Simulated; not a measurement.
Ba2TiSnO6 on the sites of tetragonal BaTiO3 (relaxed group Pmm2) at its r2SCAN geometry, run at 2 levels of theory. The calculation is non-magnetic, and the structure need not be a phase that has been made.

The PBE+SOC input:
```yaml
crystal:
  lattice:
    - [4.0637210415, 0.0, 0.0]
    - [0.0, 8.0844237291, 0.0]
    - [0.0, 0.0, 4.1249676867]
  atoms:
    - { symbol: Ba, position: [0.5, 0.2558336052, 0.4207417074] }
    - { symbol: Sn, position: [0.0, 0.0, 0.92744424] }
    - { symbol: O, position: [0.5, 0.0, 0.9271641557] }
    - { symbol: O, position: [0.0, 0.2583042372, 0.9352400017] }
    - { symbol: O, position: [0.0, 0.0, 0.4284532527] }
    - { symbol: Ba, position: [0.5, 0.7441663948, 0.4207417074] }
    - { symbol: Ti, position: [0.0, 0.5, 0.8960930227] }
    - { symbol: O, position: [0.5, 0.5, 0.9345503671] }
    - { symbol: O, position: [0.0, 0.7416957628, 0.9352400017] }
    - { symbol: O, position: [0.0, 0.5, 0.4543375637] }
kpoints:
  mp_grid: { grid: [6, 4, 6] }
  band_path:
    path:
      - [0.0, 0.0, 0.0]
      - [0.5, 0.0, 0.0]
      - [0.5, 0.5, 0.0]
      - [0.0, 0.5, 0.0]
      - [0.0, 0.0, 0.5]
      - [0.5, 0.0, 0.5]
      - [0.5, 0.5, 0.5]
      - [0.0, 0.5, 0.5]
    npoints: 1
hamiltonian:
  xc: pbe
scf:
  occupations: { method: fixed }
  n_extra_bands: 12
magnetization:
  noncollinear: true
  spin_orbit: true
output:
  forces: true
  stress: true
  eigenvalues: true
```

Main results, then, where recorded, the levels near the gap in eV from the Fermi energy (columns number the bands from 0), one row a point of the path (Γ, X, S, Y, Z, U, R, T):
```
Crystal: 10 atoms, lattice volume = 135.517 Å³
Symmetry: 4 space group operations + 4 with time reversal
Magnetic group: BNS 25.58 (UNI 156)
```
```
Basis set: ecut = 420 eV, 2647 PW (Γ)
k-points: 48 of 144 (time reversal used)
SCF converged after 11 iterations
Free energy (F): -23850.768822 eV
Fermi energy:    10.206405 eV
--- Forces (eV/Å), atoms counted from 1 ---
  atom   1  Ba      0.00000      0.01906    -0.00601
  atom   2  Sn      0.00000      0.00000    -0.00465
  atom   3  O       0.00000      0.00000      0.00399
  atom   4  O       0.00000      0.12486      0.02706
  atom   5  O       0.00000      0.00000    -0.00563
  atom   6  Ba      0.00000    -0.01906    -0.00601
  atom   7  Ti      0.00000      0.00000      0.05790
  atom   8  O       0.00000      0.00000      0.03393
  atom   9  O       0.00000    -0.12486      0.02706
  atom  10  O       0.00000      0.00000    -0.12758
--- Stress (GPa, compression-positive) ---
        3.977486       0.000000       0.000000
        0.000000       3.844877       0.000000
        0.000000       0.000000       4.019358
  P = ⅓ Tr σ = 3.9472 GPa (39.472 kbar)
```
```tsv
band_74	band_75	band_76	band_77	band_78	band_79	band_80	band_81	band_82	band_83	band_84	band_85	band_86	band_87
-1.092	-1.092	-0.601	-0.601	-0.464	-0.464	-0.407	-0.407	2.130	2.130	2.484	2.484	2.910	2.910
-1.069	-1.069	-1.004	-1.004	-0.965	-0.965	-0.027	-0.027	3.216	3.216	3.643	3.643	3.793	3.793
-1.121	-1.121	-0.869	-0.869	-0.592	-0.592	-0.365	-0.365	3.228	3.228	3.641	3.641	3.683	3.683
-1.027	-1.027	-0.944	-0.944	-0.656	-0.656	-0.547	-0.547	2.480	2.480	2.757	2.757	2.959	2.959
-0.982	-0.982	-0.845	-0.845	-0.779	-0.779	-0.225	-0.225	2.997	2.997	3.678	3.678	3.860	3.860
-0.211	-0.211	-0.183	-0.183	-0.163	-0.163	0.000	0.000	3.931	3.931	4.000	4.000	4.069	4.069
-0.649	-0.649	-0.526	-0.526	-0.190	-0.190	-0.184	-0.184	3.860	3.860	3.952	3.952	4.064	4.064
-0.880	-0.880	-0.671	-0.671	-0.604	-0.604	-0.583	-0.583	3.014	3.014	3.676	3.676	3.733	3.733
```

PBE+SOC gives an indirect gap of 2.13 eV, from U to Γ; the least direct gap is 2.54 eV at Γ.

**Question.** In the first input these blocks are replaced (the band path and keys that only write files left aside):
```yaml
kpoints:
  mp_grid: { grid: [4, 2, 4] }
hamiltonian:
  xc: pbe0
scf:
  occupations: { method: fixed }
  n_extra_bands: 6
```
(magnetization left out)
What comes out?

**Answer.**
```
Basis set: ecut = 420 eV, 2647 PW (Γ)
k-points: 18 of 32 (time reversal used)
Exchange kernel: α = 0.2500, full range, Wigner–Seitz truncation, v(0) = 9113.5907 eV·Å³, q-mesh 4×2×4
hybrid outer 1: dexx = +6.964e-2 eV, tail = 2.50e-4 eV
hybrid outer 2: dexx = +4.962e-6 eV, tail = 9.68e-8 eV, Δε = 4.85e-3 eV, ΔF = 2.20e-2 eV/Å
hybrid outer 3: dexx = +3.987e-9 eV, tail = 3.00e-9 eV, Δε = 7.64e-5 eV, ΔF = 3.09e-4 eV/Å
hybrid SCF converged: 3 outer / 16 inner (+3 warm-up)
Free energy (F): -23849.450973 eV
Fermi energy:    8.717088 eV
--- Forces (eV/Å), atoms counted from 1 ---
  atom   1  Ba      0.00000    -0.01424    -0.01388
  atom   2  Sn      0.00000      0.00000    -0.00348
  atom   3  O       0.00000      0.00000      0.00802
  atom   4  O       0.00000      0.13214    -0.00556
  atom   5  O       0.00000      0.00000    -0.00210
  atom   6  Ba      0.00000      0.01424    -0.01388
  atom   7  Ti      0.00000      0.00000    -0.27160
  atom   8  O       0.00000      0.00000    -0.00639
  atom   9  O       0.00000    -0.13214    -0.00556
  atom  10  O       0.00000      0.00000      0.31434
--- Stress (GPa, compression-positive) ---
       -1.606952       0.000000       0.000000
        0.000000      -1.744421       0.000000
        0.000000       0.000000      -1.700610
  P = ⅓ Tr σ = -1.6840 GPa (-16.840 kbar)
```
```tsv
band_37	band_38	band_39	band_40	band_41	band_42	band_43
-1.177	-0.557	-0.434	-0.427	4.409	4.736	5.238
-1.121	-1.061	-1.049	-0.029	5.566	6.067	6.279
-1.203	-0.812	-0.664	-0.372	5.577	6.069	6.149
-1.054	-0.997	-0.660	-0.540	4.732	5.047	5.294
-1.038	-0.884	-0.804	-0.240	5.352	6.117	6.315
-0.258	-0.191	-0.150	0.000	6.429	6.471	6.580
-0.644	-0.539	-0.251	-0.155	6.337	6.408	6.579
-0.920	-0.685	-0.658	-0.547	5.368	6.116	6.168
```
PBE0 gives an indirect gap of 4.41 eV, from U to Γ; the least direct gap is 4.84 eV at Γ. The mean pressure at these positions is -1.7 GPa, compression counted positive. The stress of a hybrid is loosely converged here.

Small level splittings and stresses of the hybrids carry the error of their coarser meshes.

Totals of different functionals, or with and without spin-orbit coupling, can't be compared.

Only the levels marked +SOC include spin-orbit coupling.

The meshes of the hybrids are coarse, so their gaps aren't converged to the digits shown.

Cost: 5 timed runs behind this (inputs of 10 atoms) needed 27 s to 2.9 min of wall time each (median 1.7 min), on 2 threads of AMD EPYC 7R13 (Zen 3), plus one NVIDIA H100 GPU for 2 of the runs. For example: PBE band structure, 27 s on 2 threads; PBE0 single point, 1.7 min on one NVIDIA H100 GPU, with 2 threads; PBE relaxation, 2.4 min on 2 threads; r2SCAN relaxation, 2.9 min on 2 threads. Launch command of the longest: `dft run input.yaml --threads 2 --pin off --max-ram 20275MiB --backend cpu --events-out ev --progress --plain --runs-dir out`. This isn't a like-for-like benchmark. The hosts were shared with other jobs. The program was a development build.
